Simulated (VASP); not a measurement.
# CaSe (Fm-3m) in VASP: single point with r2SCAN

Aim: the single point of CaSe with r2SCAN.

All numbers are computed with VASP 6.6.1; they aren't measurements. Logs are shortened: lines on timing, memory, paths and dates and some standing lists are left out, and cuts for length are marked.

**What was measured.**

From a printed reference work, monograph, original work of 1988, for a bulk crystal of CaSe at 2 K: band gap 3.85 eV (indirect).

How close the calculation comes is told below.

## (1) The cell of the first run

The structure is cubic, space group Fm-3m (No. 225). The conventional cell has a = 5.935 Å, b = 5.935 Å, c = 5.935 Å, α = 90.00°, β = 90.00°, γ = 90.00°. Within 3.9 Å of Ca (site symmetry m-3m) lie 6 Se at 2.97 Å. Within 3.9 Å of Se (site symmetry m-3m) lie 6 Ca at 2.97 Å.

## (2) Single point, r2SCAN

File POSCAR:

```
CaSe
1.0
    2.9673799591      2.9673799591      0.0000000000
   -2.9673799591      2.9673799591      0.0000000000
    0.0000000000      2.9673799591      2.9673799591
Ca Se
1 1
Direct
    0.0000000000      0.0000000000      0.0000000000
    0.5000000000      0.5000000000      0.0000000000
```

File INCAR.step1:

```
SYSTEM = CaSe
ALGO = Normal
EDIFF = 1E-5
ENCUT = 550
GGA = PE
GGA_COMPAT = .False.
ISMEAR = 0
LASPH = .True.
LCHARG = .False.
LREAL = .False.
LWAVE = .True.
NBANDS = 15
NELM = 120
PREC = Accurate
SIGMA = 0.01
```

File INCAR.step2:

```
SYSTEM = CaSe
ALGO = Normal
EDIFF = 1E-6
ENCUT = 550
GGA_COMPAT = .False.
ISIF = 2
ISMEAR = 0
ISTART = 1
LASPH = .True.
LCHARG = .True.
LELF = .True.
LMIXTAU = .True.
LREAL = .False.
LVHAR = .True.
LWAVE = .False.
METAGGA = R2SCAN
NBANDS = 15
NELM = 120
PREC = Accurate
SIGMA = 0.01
```

File KPOINTS:

```
k-points
0
Gamma
  8 8 8
  0 0 0
```

Potentials or basis: VASP PAW PBE potentials, release 64 (Ca_sv, Se).

Launch:

```sh
$ cat potpaw_PBE.64/Ca_sv/POTCAR potpaw_PBE.64/Se/POTCAR > POTCAR
$ cp INCAR.step1 INCAR
$ mpirun -np 1 vasp_std > vasp.out
$ cp INCAR.step2 INCAR
$ mpirun -np 1 vasp_std > vasp.out
```

OUTCAR:

```text
SYSTEM = CaSe
   EDIFF = 1E-6
   ENCUT = 550
   ISIF = 2
   ISMEAR = 0
   ISTART = 1
   LASPH = .True.
   LREAL = .False.
   METAGGA = R2SCAN
   NELM = 120
   PREC = Accurate

 ion  position               nearest neighbor table
   1  0.000  0.000  0.000-   2 2.97   2 2.97   2 2.97   2 2.97   2 2.97   2 2.97
   2  0.500  0.500  0.000-   1 2.97   1 2.97   1 2.97   1 2.97   1 2.97   1 2.97

  LATTYP: Found a face centered cubic cell.
 ALAT       =     5.9347599182

  Lattice vectors:

 A1 = (   0.0000000000,   2.9673799591,   2.9673799591)
 A2 = (   2.9673799591,   0.0000000000,   2.9673799591)
 A3 = (   2.9673799591,   2.9673799591,   0.0000000000)

Analysis of symmetry for initial positions (statically):
=====================================================================
 Subroutine PRICEL returns:
 Original cell was already a primitive cell.

 Routine SETGRP: Setting up the symmetry group for a
 face centered cubic supercell.

 Subroutine GETGRP returns: Found 48 space group operations
 (whereof 48 operations were pure point group operations)
 out of a pool of 48 trial point group operations.

The static configuration has the point symmetry O_h .

Analysis of symmetry for dynamics (positions and initial velocities):
=====================================================================
 Subroutine PRICEL returns:
 Original cell was already a primitive cell.

 Routine SETGRP: Setting up the symmetry group for a
 face centered cubic supercell.

 Subroutine GETGRP returns: Found 48 space group operations
 (whereof 48 operations were pure point group operations)
 out of a pool of 48 trial point group operations.

The dynamic configuration has the point symmetry O_h .

 Subroutine INISYM returns: Found 48 space group operations
 (whereof 48 operations are pure point group operations),
 and found     1 'primitive' translations

----------------------------------------------------------------------------------------

                                     Primitive cell

  volume of cell :      52.2576

  direct lattice vectors                    reciprocal lattice vectors
     2.967379959  2.967379959  0.000000000     0.168498813  0.168498813 -0.168498813
    -2.967379959  2.967379959  0.000000000    -0.168498813  0.168498813 -0.168498813
     0.000000000  2.967379959  2.967379959     0.000000000  0.000000000  0.336997625

  length of vectors
     4.196508983  4.196508983  4.196508983     0.291848505  0.291848505  0.336997625

  position of ions in fractional coordinates (direct lattice)
     0.000000000  0.000000000  0.000000000
     0.500000000  0.500000000  0.000000000

  ion indices of the primitive-cell ions
   primitive index   ion index
                 1           1
                 2           2

----------------------------------------------------------------------------------------

 KPOINTS: k-points

Automatic generation of k-mesh.
 Grid dimensions read from file:
 generate k-points for:    8    8    8

 Generating k-lattice:

  Cartesian coordinates                     Fractional coordinates (reciprocal lattice)
     0.021062352  0.021062352 -0.021062352     0.125000000  0.000000000  0.000000000
    -0.021062352  0.021062352 -0.021062352     0.000000000  0.125000000  0.000000000
     0.000000000  0.000000000  0.042124703     0.000000000  0.000000000  0.125000000

  Length of vectors
     0.036481063  0.036481063  0.042124703

  Shift w.r.t. Gamma in fractional coordinates (k-lattice)
     0.000000000  0.000000000  0.000000000

 Subroutine IBZKPT returns following result:
 ===========================================

 Found     29 irreducible k-points:

 Following reciprocal coordinates:
            Coordinates               Weight
  0.000000  0.000000  0.000000      1.000000
  0.125000  0.000000  0.000000      8.000000
  0.250000  0.000000  0.000000      8.000000
  0.375000  0.000000  0.000000      8.000000
  0.500000  0.000000  0.000000      4.000000
  0.125000  0.125000  0.000000     12.000000
[... 16 lines left out ...]
  0.375000  0.250000  0.125000     48.000000
  0.500000  0.250000  0.125000     24.000000
 [... further k-points ...]
   k-points           NKPTS =     29   k-points in BZ     NKDIM =     29   number of bands    NBANDS=     15
   number of dos      NEDOS =    301   number of ions     NIONS =      2
   total plane-waves  NPLWV =  32768
   dimension x,y,z NGX =    32 NGY =   32 NGZ =   32
   dimension x,y,z NGXF=    64 NGYF=   64 NGZF=   64
   ions per type =               1   1
   NGX,Y,Z   is equivalent  to a cutoff of  12.68, 12.68, 12.68 a.u.
   NGXF,Y,Z  is equivalent  to a cutoff of  25.35, 25.35, 25.35 a.u.
 SYSTEM =  CaSe
   PREC   = accura    normal or accurate (medium, high low for compatibility)
   ISTART =      1    job   : 0-new  1-cont  2-samecut
   ICHARG =      0    charge: 1-file 2-atom 10-const
   ISPIN  =      1    spin polarized calculation?
   LNONCOLLINEAR =      F non collinear calculations
   LSORBIT =      F    spin-orbit coupling
   LASPH  =      T    aspherical Exc in radial PAW
   ENCUT  =  550.0 eV  40.42 Ry    6.36 a.u.   8.02  8.02  8.02*2*pi/ulx,y,z
   NELM   =    120;   NELMIN=  2; NELMDL=  0     # of ELM steps
   EDIFF  = 0.1E-05   stopping-criterion for ELM
   LREAL  =      F    real-space projection
   EDIFFG = 0.1E-04   stopping-criterion for IOM
   NSW    =      0    number of steps for IOM
   IBRION =     -1    ionic relax: 0-MD 1-quasi-New 2-CG
   NFREE  =      0    steps in history (QN), initial steepest desc. (CG)
   ISIF   =      2    stress and relaxation
   ISYM   =      2    0-nonsym 1-usesym 2-fastsym
   POTIM  = 0.5000    time-step for ionic-motion
   TEBEG  =    0.0;   TEEND  =   0.0 temperature during run
   PSTRESS=    0.0 pullay stress
   NELECT =      16.0000    total number of electrons
   NUPDOWN=      -1.0000    fix difference up-down
   EMIN   =  10.00;   EMAX   =-10.00  energy-range for DOS
   EFERMI =   0.00;   METHOD = LEGACY
   ISMEAR =     0;   SIGMA  =   0.01  broadening in eV -4-tet -1-fermi 0-gaus
   EFERMI_NEDOS =   21; number of points for ismear=-14 and -15
   IALGO  =     38    algorithm
   IMIX   =      4    mixing-type and parameters
     AMIX     =   0.40;   BMIX     =  1.00
     AMIX_MAG =   1.60;   BMIX_MAG =  1.00
  volume/ion in A,a.u.               =      26.13       176.33
  Fermi-wavevector in a.u.,A,eV,Ry     =   1.103397  2.085117 16.564878  1.217484
  Thomas-Fermi vector in A             =   2.239854
   LORBIT       =      0    0 simple, 1 ext, 2 COOP (PROOUT), +10 PAW based schemes
   METAGGA = R2SCAN    functional components
   LHFCALC =     F    Hartree Fock is set to
   AEXX    =    0.0000 exact exchange contribution
   IVDW    =     0    specifies the selected vdW correction
   LEPSILON=     F    determine dielectric tensor
   LRPA    =     F    only Hartree local field effects (RPA)
 non-spin polarized calculation
 Gauss-broadening in eV      SIGMA  =   0.01
  energy-cutoff  :      550.00
  volume of cell :       52.26
 maximum number of plane-waves:      1543
   NGX = 17   NGY = 17   NGZ = 17

 number of electron      15.9999997 magnetization

 Free energy of the ion-electron system (eV)
  ---------------------------------------------------
  ext. energy  EPLUGINS =         0.00000000
  ---------------------------------------------------
  free energy    TOTEN  =       -25.97956349 eV

  energy without entropy =      -25.97956349  energy(sigma->0) =      -25.97956349

 E-fermi :   2.1700     XC(G=0):  -9.5358

 val. band max:        2.1156446096   @ k =   0.0000   0.0000   0.0000
 cond. band min:       4.6321557317   @ k =   0.5000   0.5000   0.0000
 fundamental gap:      2.5165111221
 Fermi energy:         2.1700069159

 k-point     1 :       0.0000    0.0000    0.0000
  band No.  band energies     occupation
      1     -39.2119      2.00000
      2     -19.3214      2.00000
      3     -19.3214      2.00000
      4     -19.3214      2.00000
      5     -10.0437      2.00000
      6       2.1156      2.00000
      7       2.1156      2.00000
      8       2.1156      2.00000
      9       6.1956      0.00000
     10       6.3458      0.00000
     11       6.3458      0.00000
     12       6.3458      0.00000
     13       6.9354      0.00000
     14       6.9354      0.00000
     15      12.5791      0.00000

 k-point     2 :       0.1250    0.0000    0.0000
  band No.  band energies     occupation
      1     -39.2109      2.00000
      2     -19.3381      2.00000
      3     -19.3224      2.00000
      4     -19.3224      2.00000
      5      -9.9499      2.00000
      6       1.3965      2.00000
      7       1.8883      2.00000
      8       1.8883      2.00000
      9       6.3073      0.00000
     10       6.5627      0.00000
     11       6.5627      0.00000
     12       7.0801      0.00000
     13       7.3374      0.00000
     14       7.3374      0.00000
     15      12.6988      0.00000

 k-point     3 :       0.2500    0.0000    0.0000
  band No.  band energies     occupation
      1     -39.2087      2.00000
      2     -19.3777      2.00000
      3     -19.3248      2.00000
      4     -19.3248      2.00000
      5      -9.7117      2.00000
      6       0.1721      2.00000
      7       1.4404      2.00000
      8       1.4404      2.00000
      9       6.4115      0.00000
     10       7.0967      0.00000
     11       7.0967      0.00000
     12       8.3388      0.00000
     13       8.3388      0.00000
     14       8.5069      0.00000
     15      12.1948      0.00000
[... 343 lines left out ...]
 k-point    23 :       0.3750    0.2500    0.1250
  band No.  band energies     occupation
      1     -39.2053      2.00000
      2     -19.4027      2.00000
      3     -19.3508      2.00000
      4     -19.3340      2.00000
      5      -9.4227      2.00000
      6      -0.5324      2.00000
      7       0.7078      2.00000
      8       0.9903      2.00000
      9       6.5282      0.00000
     10       7.9206      0.00000
     11       8.2099      0.00000
     12       8.3553      0.00000
     13       8.8702      0.00000
     14      10.4739      0.00000
     15      10.8618      0.00000

 k-point    24 :       0.5000    0.2500    0.1250
  band No.  band energies     occupation
      1     -39.2045      2.00000
      2     -19.4112      2.00000
      3     -19.3523      2.00000
      4     -19.3371      2.00000
      5      -9.3512      2.00000
      6      -0.6759      2.00000
      7       0.5122      2.00000
      8       0.8993      2.00000
      9       7.1466      0.00000
     10       7.4403      0.00000
     11       8.4280      0.00000
     12       8.7309      0.00000
     13       9.0561      0.00000
     14       9.9567      0.00000
     15      11.4102      0.00000

 [... further k-points ...]

------------------------ aborting loop because EDIFF is reached ----------------------------------------

  FORCE on cell =-STRESS in cart. coord.  units (eV):
  Direction    XX          YY          ZZ          XY          YZ          ZX
  --------------------------------------------------------------------------------------
  -------------------------------------------------------------------------------------
  Total        0.0842019      0.0842019      0.0842019      0.0000000      0.0000000     -0.0000000
  in kB        2.5815652      2.5815652      2.5815652      0.0000000      0.0000000     -0.0000000
  external PRESSURE =       2.5815652 kB  Pullay stress =       0.0000000 kB

 VOLUME and BASIS-vectors are now :
 -----------------------------------------------------------------------------
  energy-cutoff  :      550.00
  volume of cell :       52.26
      direct lattice vectors                 reciprocal lattice vectors
     2.967379959  2.967379959  0.000000000     0.168498813  0.168498813 -0.168498813
    -2.967379959  2.967379959  0.000000000    -0.168498813  0.168498813 -0.168498813
     0.000000000  2.967379959  2.967379959     0.000000000  0.000000000  0.336997625

 POSITION                                       TOTAL-FORCE (eV/Angst)
 -----------------------------------------------------------------------------------
      0.00000      0.00000      0.00000         0.000000     -0.000000      0.000000
      0.00000      2.96738      0.00000         0.000000      0.000000      0.000000
 -----------------------------------------------------------------------------------
    total drift:                                0.000000     -0.000000     -0.000000

  FREE ENERGIE OF THE ION-ELECTRON SYSTEM (eV)
  ---------------------------------------------------
  free  energy   TOTEN  =       -25.9795634870 eV

  energy  without entropy=      -25.9795634870  energy(sigma->0) =      -25.97956349
```

Run time: 58 s. Hardware: 1 thread of Intel Xeon Platinum 8375C at 2.90GHz (Ice Lake), shared host; peak memory 0.19 GiB.

What came out:

* Free energy: -25.9796 eV
* Pressure: 0.3 GPa
* Band gap on the k mesh: 2.52 eV (least direct gap 3.46 eV)

Levels at points of the mesh, in eV from the valence-band top:
```csv
k point,band 4,band 5,band 6,band 7,band 8,band 9,band 10,band 11,band 12,band 13
"(0.00, 0.00, 0.00)",-21.44,-12.16,0.00,0.00,0.00,4.08,4.23,4.23,4.23,4.82
"(0.50, 0.00, 0.00)",-21.44,-11.46,-3.24,-1.17,-1.17,5.10,6.07,6.09,6.09,8.10
"(0.50, 0.50, 0.00)",-21.47,-11.57,-2.52,-0.94,-0.94,2.52,5.60,5.76,6.62,6.62
```

Caveat: the PAW data sets were made with another functional, which shifts forces and pressure a little.

## (3) How close it comes

Step 2. Against the measured gap of CaSe, 3.85 eV (indirect; 2 K; a printed reference work, monograph, original work of 1988), the calculated 2.52 eV is off by -1.33 eV. Spin-orbit coupling on Se is left out. The value is that of r2SCAN on a finite k mesh, which can miss the band edges, without temperature or zero-point motion.
